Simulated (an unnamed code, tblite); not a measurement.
CsH: GFN1-xTB, run from Python

These are simulated results from tblite 0.8.0, not measurements. The cell was built from a prototype and was relaxed with r2SCAN in plane waves (unnamed code). Not every such cell is a known phase. All runs are without spin polarisation.

The symmetry is Pm-3m (No. 221, cubic); conventional cell a = 3.813 Å, 27.72 Å³ an atom. Cs is surrounded by 8 H at 3.30 Å; H is surrounded by 8 Cs at 3.30 Å.

tblite solves periodic systems at the zone centre alone, so the script builds a cluster of 3×3×3 conventional cells (54 atoms), which folds in a coarse mesh of k points.

run.py reads:

```python
import json
from ase import Atoms
from ase.build import make_supercell
from ase.units import Bohr, GPa, Hartree
from tblite.interface import Calculator

atoms = Atoms(['Cs', 'H'],
              cell=[[3.81308978, 0.0, 0.0], [0.0, 3.81308978, 0.0], [0.0, 0.0, 3.81308978]],
              scaled_positions=[[0.0, 0.0, 0.0], [0.5, 0.5, 0.5]],
              pbc=True)
cluster = make_supercell(atoms, [[3, 0, 0], [0, 3, 0], [0, 0, 3]])
calc = Calculator('GFN1-xTB', cluster.numbers, cluster.positions / Bohr, lattice=cluster.cell[:] / Bohr, periodic=cluster.pbc)
calc.set('temperature', 0.02 / Hartree)
calc.set('max-iter', 150)
res = calc.singlepoint()
levels = res.get('orbital-energies') * Hartree
nv = round(res.get('orbital-occupations').sum() / 2)
cells = len(cluster) // len(atoms)
out = {'energy_per_cell': res.get('energy') * Hartree / cells, 'homo': levels[nv - 1], 'lumo': levels[nv],
       'stress': (-res.get('virial') * Hartree / cluster.get_volume() / GPa).tolist(), 'charges': res.get('charges')[:len(atoms)].tolist(), 'electrons': 2 * nv / cells}
json.dump(out, open('results.json', 'w'))
for key, value in out.items():
    print(key, value)
```

Command: `python run.py`.

What it printed:

```
------------------------------------------------------------
  cycle        total energy    energy error   density error
------------------------------------------------------------
      1      56.70702508189   5.6216969E+01   6.0158442E-01
      2      2789.692703230   2.7329857E+03   1.7318561E+00
      3      6885.056554198   4.0953639E+03   2.4592762E+00
      4      652.6955372353  -6.2323610E+03   7.0105401E-01
      5      158.3253737282  -4.9437016E+02   4.7424620E-01
      6      415.7087140506   2.5738334E+02   5.6472106E-01
      7     -19.92240277457  -4.3563112E+02   2.6991323E-01
      8      12.47244089562   3.2394844E+01   3.6229901E-01
      9      11.19843352431  -1.2740074E+00   3.5580556E-01
     10     -16.66405224644  -2.7862486E+01   1.6564113E-01
     11     -24.20027144043  -7.5362192E+00   3.0166077E-02
     12     -22.75429073221   1.4459807E+00   4.5062411E-02
     13     -22.99198823523  -2.3769750E-01   3.6408237E-02
     14     -24.62788422533  -1.6358960E+00   5.9255762E-03
     15     -24.63753113119  -9.6469059E-03   5.9918977E-03
     16     -24.67688131825  -3.9350187E-02   6.6448275E-04
     17     -24.67685406868   2.7249569E-05   4.4653122E-04
     18     -24.67700403765  -1.4996897E-04   1.2872453E-04
     19     -24.67702266714  -1.8629488E-05   3.1682913E-05
     20     -24.67702351655  -8.4940793E-07   1.0151726E-05
------------------------------------------------------------

energy_per_cell -24.870222697820516
homo 89.40917381126587
lumo 95.84219154698319
stress [[-2.374480538170947, 0.009114994474920111, 0.009114994474904799], [0.009114994474920129, -2.374480538170904, 0.009114994474939055], [0.009114994474904804, 0.009114994474939067, -2.3744805381708605]]
charges [0.7098608537920554, -0.7310008862017142]
electrons 2.0
```

The cycle table is in hartree for the whole cluster, and the lines after it are in eV (the energy for one cell). The printed stress is in GPa and positive in compression, and the pressure is its mean diagonal.

GFN1-xTB gives a gap of 6.43 eV. On the same cell, plane-wave PBE (unnamed code, 6×6×6 k points and the special points) gives a gap of 2.68 eV and r2SCAN a gap of 3.18 eV; on shared hosts these took about 1 and 2.5 core-seconds on the 2-atom cell. Spin-orbit coupling, left out in all these runs, can cut or reorder the gap by tenths of an eV, up to about 1 eV with Pb or Bi. xTB was fitted to molecules, so gaps, charges and pressures of solids can be far off, and the gap also depends on the size of the cluster.

The same script was run on cells scaled at fixed shape and fractional coordinates:

```csv
volume (Å³/atom),energy (meV/atom),"pressure (GPa, positive in compression)",gap (eV)
24.39,31.9,7.34,7.24
26.06,-8.6,1.08,6.83
27.72,0.0,-2.37,6.43
29.38,35.1,-4.17,6.06
31.05,83.4,-5.01,5.72
```

A Birch-Murnaghan fit puts the minimum at 26.48 Å³/atom, 4.5 % below the given cell, with a bulk modulus of 63.3 GPa at fixed shape.

xTB was fitted mostly to molecules, and a small cluster samples few k points, so gaps, pressures and kinks along a curve can be far from a solid's.

Spin-orbit coupling is left out.
